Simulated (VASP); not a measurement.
# NaF in VASP: a series of runs

Runs on NaF. Level: PBE. Tasks: relaxation of the atoms.

All numbers are computed with VASP 6.6.1; they aren't measurements. Logs are shortened: lines on timing, memory, paths and dates and some standing lists are left out, and cuts for length are marked.

### Step 1. Starting point

The cell holds a slab with vacuum, 8 atoms: a = 3.319 Å, b = 3.319 Å, c = 29.041 Å, α = 90.00°, β = 90.00°, γ = 90.00°.

The cell was built by a generator and needn't be a form met in nature.

### Step 2. Relaxation of the atoms, PBE

Contents of INCAR:

```
PREC = Accurate
ENCUT = 520
EDIFF = 1E-6
ISMEAR = 0
SIGMA = 0.03
LREAL = False
LASPH = True
NELM = 120
ALGO = Normal
ISIF = 2
LWAVE = False
LCHARG = False
LDIPOL = True
IDIPOL = 3
DIPOL = 0.5 0.5 0.500
GGA = PE
IBRION = 2
NSW = 90
EDIFFG = -0.01
KPAR = 2
```

Contents of KPOINTS:

```
Automatic mesh
0
Gamma
  8 8 1
```

Contents of POSCAR:

```
NaF
1.0
    3.3190602400      0.0000000000      0.0000000000
    0.0000000000      3.3190602400      0.0000000000
    0.0000000000      0.0000000000     29.0407900000
Na F
4 4
Direct
    0.0000000000      0.0000000000      0.3787775700
    0.5000000000      0.5000000000      0.4595925200
    0.0000000000      0.0000000000      0.5404074800
    0.5000000000      0.5000000000      0.6212224300
    0.5000000000      0.5000000000      0.3787775700
    0.0000000000      0.0000000000      0.4595925200
    0.5000000000      0.5000000000      0.5404074800
    0.0000000000      0.0000000000      0.6212224300
```

Potentials or basis: VASP PAW PBE potentials, release 64 (Na_pv, F).

Started as:

```
> cat potpaw_PBE.64/Na_pv/POTCAR potpaw_PBE.64/F/POTCAR > POTCAR
> mpirun -np 2 vasp_std > vasp.out
```

OUTCAR:

```text
PREC = Accurate
   ENCUT = 520
   EDIFF = 1E-6
   ISMEAR = 0
   LREAL = False
   LASPH = True
   NELM = 120
   ISIF = 2
   GGA = PE
   IBRION = 2
   NSW = 90
   EDIFFG = -0.01

 ion  position               nearest neighbor table
   1  0.000  0.000  0.379-   6 2.35   5 2.35   5 2.35   5 2.35   5 2.35
   2  0.500  0.500  0.460-   5 2.35   6 2.35   6 2.35   6 2.35   6 2.35   7 2.35
   3  0.000  0.000  0.540-   8 2.35   7 2.35   7 2.35   7 2.35   7 2.35   6 2.35
   4  0.500  0.500  0.621-   7 2.35   8 2.35   8 2.35   8 2.35   8 2.35
   5  0.500  0.500  0.379-   2 2.35   1 2.35   1 2.35   1 2.35   1 2.35
   6  0.000  0.000  0.460-   1 2.35   2 2.35   2 2.35   2 2.35   2 2.35   3 2.35
   7  0.500  0.500  0.540-   4 2.35   3 2.35   3 2.35   3 2.35   3 2.35   2 2.35
   8  0.000  0.000  0.621-   3 2.35   4 2.35   4 2.35   4 2.35   4 2.35

  LATTYP: Found a simple tetragonal cell.
 ALAT       =     3.3190602400
 C/A-ratio  =     8.7497025965

  Lattice vectors:

 A1 = (   3.3190602400,   0.0000000000,   0.0000000000)
 A2 = (   0.0000000000,   3.3190602400,   0.0000000000)
 A3 = (   0.0000000000,   0.0000000000,  29.0407900000)

Analysis of symmetry for initial positions (statically):
=====================================================================
 Subroutine PRICEL returns:
 Original cell was already a primitive cell.

 Routine SETGRP: Setting up the symmetry group for a
 simple tetragonal supercell.

 Subroutine GETGRP returns: Found 16 space group operations
 (whereof  8 operations were pure point group operations)
 out of a pool of 16 trial point group operations.

The static configuration has the point symmetry C_4v.
 The point group associated with its full space group is D_4h.

Analysis of symmetry for dynamics (positions and initial velocities):
=====================================================================
 Subroutine PRICEL returns:
 Original cell was already a primitive cell.

 Routine SETGRP: Setting up the symmetry group for a
 simple tetragonal supercell.

 Subroutine GETGRP returns: Found 16 space group operations
 (whereof  8 operations were pure point group operations)
 out of a pool of 16 trial point group operations.

The dynamic configuration has the point symmetry C_4v.
 The point group associated with its full space group is D_4h.

 Subroutine INISYM returns: Found 16 space group operations
 (whereof  8 operations are pure point group operations),
 and found     1 'primitive' translations

----------------------------------------------------------------------------------------

                                     Primitive cell

  volume of cell :     319.9180

  direct lattice vectors                    reciprocal lattice vectors
     3.319060240  0.000000000  0.000000000     0.301290103  0.000000000  0.000000000
     0.000000000  3.319060240  0.000000000     0.000000000  0.301290103  0.000000000
     0.000000000  0.000000000 29.040790000     0.000000000  0.000000000  0.034434325

  length of vectors
     3.319060240  3.319060240 29.040790000     0.301290103  0.301290103  0.034434325

  position of ions in fractional coordinates (direct lattice)
     0.000000000  0.000000000  0.378777570
     0.500000000  0.500000000  0.459592520
     0.000000000  0.000000000  0.540407480
     0.500000000  0.500000000  0.621222430
     0.500000000  0.500000000  0.378777570
     0.000000000  0.000000000  0.459592520
     0.500000000  0.500000000  0.540407480
     0.000000000  0.000000000  0.621222430

  ion indices of the primitive-cell ions
   primitive index   ion index
                 1           1
                 2           2
                 3           3
                 4           4
                 5           5
                 6           6
                 7           7
                 8           8

----------------------------------------------------------------------------------------
[... 41 lines left out ...]
  0.500000  0.500000  0.000000      1.000000
   k-points           NKPTS =     15   k-points in BZ     NKDIM =     15   number of bands    NBANDS=     33
   number of dos      NEDOS =    301   number of ions     NIONS =      8
   total plane-waves  NPLWV = 169344
   dimension x,y,z NGX =    28 NGY =   28 NGZ =  216
   dimension x,y,z NGXF=    56 NGYF=   56 NGZF=  432
   ions per type =               4   4
   NGX,Y,Z   is equivalent  to a cutoff of  14.02, 14.02, 12.37 a.u.
   NGXF,Y,Z  is equivalent  to a cutoff of  28.05, 28.05, 24.73 a.u.
 SYSTEM =  unknown system
   PREC   = accura    normal or accurate (medium, high low for compatibility)
   ISTART =      0    job   : 0-new  1-cont  2-samecut
   ICHARG =      2    charge: 1-file 2-atom 10-const
   ISPIN  =      1    spin polarized calculation?
   LNONCOLLINEAR =      F non collinear calculations
   LSORBIT =      F    spin-orbit coupling
   LASPH  =      T    aspherical Exc in radial PAW
   ENCUT  =  520.0 eV  38.22 Ry    6.18 a.u.   6.17  6.17 54.00*2*pi/ulx,y,z
   NELM   =    120;   NELMIN=  2; NELMDL= -5     # of ELM steps
   EDIFF  = 0.1E-05   stopping-criterion for ELM
   LREAL  =      F    real-space projection
   EDIFFG = -.1E-01   stopping-criterion for IOM
   NSW    =     90    number of steps for IOM
   IBRION =      2    ionic relax: 0-MD 1-quasi-New 2-CG
   NFREE  =      1    steps in history (QN), initial steepest desc. (CG)
   ISIF   =      2    stress and relaxation
   ISYM   =      2    0-nonsym 1-usesym 2-fastsym
   POTIM  = 0.5000    time-step for ionic-motion
   TEBEG  =    0.0;   TEEND  =   0.0 temperature during run
   PSTRESS=    0.0 pullay stress
   NELECT =      56.0000    total number of electrons
   NUPDOWN=      -1.0000    fix difference up-down
   EMIN   =  10.00;   EMAX   =-10.00  energy-range for DOS
   EFERMI =   0.00;   METHOD = LEGACY
   ISMEAR =     0;   SIGMA  =   0.03  broadening in eV -4-tet -1-fermi 0-gaus
   EFERMI_NEDOS =   21; number of points for ismear=-14 and -15
   IALGO  =     38    algorithm
   IMIX   =      4    mixing-type and parameters
     AMIX     =   0.40;   BMIX     =  1.00
     AMIX_MAG =   1.60;   BMIX_MAG =  1.00
  volume/ion in A,a.u.               =      39.99       269.86
  Fermi-wavevector in a.u.,A,eV,Ry     =   0.915780  1.730574 11.410573  0.838653
  Thomas-Fermi vector in A             =   2.040561
   LORBIT       =      0    0 simple, 1 ext, 2 COOP (PROOUT), +10 PAW based schemes
   GGA     = PE    functional components
   LHFCALC =     F    Hartree Fock is set to
   AEXX    =    0.0000 exact exchange contribution
   IVDW    =     0    specifies the selected vdW correction
   LEPSILON=     F    determine dielectric tensor
   LRPA    =     F    only Hartree local field effects (RPA)
 conjugate gradient relaxation of ions
 non-spin polarized calculation
 Gauss-broadening in eV      SIGMA  =   0.03
  energy-cutoff  :      520.00
  volume of cell :      319.92
 maximum number of plane-waves:      8688
 NGX is ok and might be reduce to    28
   NGX = 13   NGY = 13   NGZ =107

--------------------------------------- Ionic step        1  -------------------------------------------

 number of electron      56.0000049 magnetization

 Free energy of the ion-electron system (eV)
  ---------------------------------------------------
  ext. energy  EPLUGINS =         0.00000000
  ---------------------------------------------------
  free energy    TOTEN  =       -33.90171193 eV

  energy without entropy =      -33.90171193  energy(sigma->0) =      -33.90171193

------------------------ aborting loop because EDIFF is reached ----------------------------------------

  FORCE on cell =-STRESS in cart. coord.  units (eV):
  Direction    XX          YY          ZZ          XY          YZ          ZX
  --------------------------------------------------------------------------------------
  -------------------------------------------------------------------------------------
  Total       -1.1098683     -1.1098683     -0.0777259      0.0000000      0.0000000      0.0000000
  in kB       -5.5583171     -5.5583171     -0.3892581      0.0000000      0.0000000      0.0000000
  external PRESSURE =      -3.8352974 kB  Pullay stress =       0.0000000 kB
[... 113 lines left out ...]
--------------------------------------- Ionic step        4  -------------------------------------------

 number of electron      56.0000033 magnetization

 dipolmoment           0.000000      0.000000     -0.000000 electrons x Angstroem

------------------------ aborting loop because EDIFF is reached ----------------------------------------

  FORCE on cell =-STRESS in cart. coord.  units (eV):
  Direction    XX          YY          ZZ          XY          YZ          ZX
  --------------------------------------------------------------------------------------
  -------------------------------------------------------------------------------------
  Total       -1.1078775     -1.1078775     -0.0910720      0.0000000      0.0000000      0.0000000
  in kB       -5.5483471     -5.5483471     -0.4560963      0.0000000      0.0000000      0.0000000
  external PRESSURE =      -3.8509302 kB  Pullay stress =       0.0000000 kB
[... 29 lines left out ...]
--------------------------------------- Ionic step        5  -------------------------------------------

 number of electron      56.0000032 magnetization

 dipolmoment           0.000000      0.000000      0.000000 electrons x Angstroem

 Free energy of the ion-electron system (eV)
  ---------------------------------------------------
  ext. energy  EPLUGINS =         0.00000000
  ---------------------------------------------------
  free energy    TOTEN  =       -33.90384614 eV

  energy without entropy =      -33.90384614  energy(sigma->0) =      -33.90384614

 E-fermi :  -5.1305     XC(G=0):  -3.2641

 val. band max:       -5.2969611215   @ k =   0.0000   0.0000   0.0000
 cond. band min:       0.3302875717   @ k =   0.0000   0.0000   0.0000
 fundamental gap:      5.6272486932
 Fermi energy:        -5.1305486198

 k-point     1 :       0.0000    0.0000    0.0000
  band No.  band energies     occupation
      1     -24.9368      2.00000
      2     -24.9325      2.00000
      3     -24.7239      2.00000
      4     -24.7239      2.00000
      5     -24.7238      2.00000
      6     -24.7238      2.00000
[... 529 lines left out ...]
     32       7.0597      0.00000
     33       7.0598      0.00000

------------------------ aborting loop because EDIFF is reached ----------------------------------------

 vacuum level on the upper side and lower side of the slab       (xc-potential included)        -0.138        -0.138

  FORCE on cell =-STRESS in cart. coord.  units (eV):
  Direction    XX          YY          ZZ          XY          YZ          ZX
  --------------------------------------------------------------------------------------
  -------------------------------------------------------------------------------------
  Total       -1.1110602     -1.1110602     -0.0999758      0.0000000      0.0000000     -0.0000000
  in kB       -5.5642866     -5.5642866     -0.5006875      0.0000000      0.0000000     -0.0000000
  external PRESSURE =      -3.8764202 kB  Pullay stress =       0.0000000 kB
[... 23 lines left out ...]
  FREE ENERGIE OF THE ION-ELECTRON SYSTEM (eV)
  ---------------------------------------------------
  free  energy   TOTEN  =       -33.9038461450 eV

  energy  without entropy=      -33.9038461450  energy(sigma->0) =      -33.90384614

 reached required accuracy - stopping structural energy minimisation

 vacuum level on the upper side and lower side of the slab         1.343         1.343
```

It took 11 min on 2 MPI ranks of Intel Xeon Platinum 8488C (Sapphire Rapids), shared host; peak memory 0.48 GiB.

What came out:

```
Free energy                  : -33.9038 eV
Energy gained by relaxing    : 0.3 meV/atom
Ionic steps                  : 5
Largest force after relaxing : 0.006 eV/Å
Band gap on the k mesh       : 5.63 eV, direct
```

Forces on the atoms (eV/Å):
```
Na   0.000  0.000 -0.006
Na   0.000  0.000 -0.002
Na   0.000  0.000  0.002
Na   0.000  0.000  0.006
F    0.000  0.000 -0.004
F    0.000  0.000 -0.004
F    0.000  0.000  0.004
F    0.000  0.000  0.004
```

Step by step:
```
step  energy change (eV)  largest force (eV/Å)  pressure (GPa)
   1              0.0000                0.0882           -0.38
   2             -0.0011                0.0595           -0.38
   3             -0.0020                0.0235           -0.38
   4             -0.0021                0.0140           -0.39
   5             -0.0021                0.0060           -0.39
```

Final structure:
```
Na F
1.0
     3.31906    0.00000    0.00000
     0.00000    3.31906    0.00000
     0.00000    0.00000   29.04079
Na F
4 4
Direct
  0.00000 0.00000 0.37916
  0.50000 0.50000 0.45943
  0.00000 0.00000 0.54057
  0.50000 0.50000 0.62084
  0.50000 0.50000 0.37829
  0.00000 0.00000 0.45960
  0.50000 0.50000 0.54040
  0.00000 0.00000 0.62171
```

Levels at points of the mesh, in eV from the valence-band top:
| k point | band 25 | band 26 | band 27 | band 28 | band 29 | band 30 | band 31 | band 32 |
| --- | --- | --- | --- | --- | --- | --- | --- | --- |
| (0.00, 0.00, 0.00) | -0.03 | -0.03 | 0.00 | 0.00 | 5.63 | 5.79 | 6.74 | 7.00 |
| (0.50, 0.00, 0.00) | -0.20 | -0.20 | -0.09 | -0.09 | 9.05 | 9.05 | 9.34 | 9.34 |
| (0.50, 0.50, 0.00) | -0.47 | -0.47 | -0.15 | -0.15 | 11.72 | 11.72 | 12.36 | 12.36 |

PBE gaps usually lie below the measured ones, often by a third to a half.

### Step 3. Relaxation of the atoms, PBE

Contents of INCAR:

```
SYSTEM = NaF
ALGO = Normal ; DIPOL = 0.5 0.5 0.500
EDIFF = 1E-7 ; EDIFFG = -0.01
ENCUT = 520 ; GGA = PE
IBRION = 2 ; IDIPOL = 3
ISIF = 2 ; ISMEAR = 0
KPAR = 2 ; LASPH = .True.
LCHARG = .False. ; LDIPOL = .True.
LREAL = .False. ; LWAVE = .False.
NELM = 120 ; NSW = 90
PREC = Accurate ; SIGMA = 0.03
```

Contents of KPOINTS:

```
k-points
0
Gamma
  8 8 1
  0 0 0
```

POSCAR is that of step 2.

Potentials or basis: VASP PAW PBE potentials, release 64 (Na_pv, F).

Started as:

```
> cat potpaw_PBE.64/Na_pv/POTCAR potpaw_PBE.64/F/POTCAR > POTCAR
> mpirun -np 2 vasp_std > vasp.out
```

Run time: 6.4 min. Hardware: 2 MPI ranks of AMD EPYC 9R45 (Zen 5), shared host; peak memory 0.47 GiB.

Results (log left out):

```
Free energy                  : -33.9038 eV
Energy gained by relaxing    : 0.3 meV/atom
Ionic steps                  : 6
Largest force after relaxing : 0.005 eV/Å
Band gap on the k mesh       : 5.62 eV, direct
```

Forces in eV/Å, atoms in the order of the input:
```
Na   0.000  0.000 -0.005
Na   0.000  0.000  0.000
Na   0.000  0.000  0.000
Na   0.000  0.000  0.005
F    0.000  0.000 -0.005
F    0.000  0.000 -0.005
F    0.000  0.000  0.005
F    0.000  0.000  0.005
```

Step by step:
| step | energy change (eV) | largest force (eV/Å) | pressure (GPa) |
| --- | --- | --- | --- |
| 1 | 0.0000 | 0.0881 | -0.38 |
| 2 | -0.0011 | 0.0596 | -0.38 |
| 3 | -0.0020 | 0.0236 | -0.38 |
| 4 | -0.0021 | 0.0145 | -0.38 |
| 5 | -0.0021 | 0.0132 | -0.39 |
| 6 | -0.0021 | 0.0053 | -0.39 |

Final structure:
```
CELL_PARAMETERS angstrom
3.31906 0.00000 0.00000
0.00000 3.31906 0.00000
0.00000 0.00000 29.04079
ATOMIC_POSITIONS crystal
Na 0.00000 0.00000 0.37916
Na 0.50000 0.50000 0.45942
Na 0.00000 0.00000 0.54058
Na 0.50000 0.50000 0.62084
F 0.50000 0.50000 0.37829
F 0.00000 0.00000 0.45961
F 0.50000 0.50000 0.54039
F 0.00000 0.00000 0.62171
```

Levels at points of the mesh, in eV from the valence-band top:
```
           k point  band 25  band 26  band 27  band 28  band 29  band 30  band 31  band 32
(0.00, 0.00, 0.00)    -0.03    -0.03     0.00     0.00     5.62     5.79     6.74     7.04
(0.50, 0.00, 0.00)    -0.20    -0.20    -0.09    -0.09     9.04     9.04     9.33     9.33
(0.50, 0.50, 0.00)    -0.47    -0.47    -0.15    -0.15    11.71    11.71    12.35    12.35
```

A hybrid or GW would open this gap; PBE tends to underestimate it.
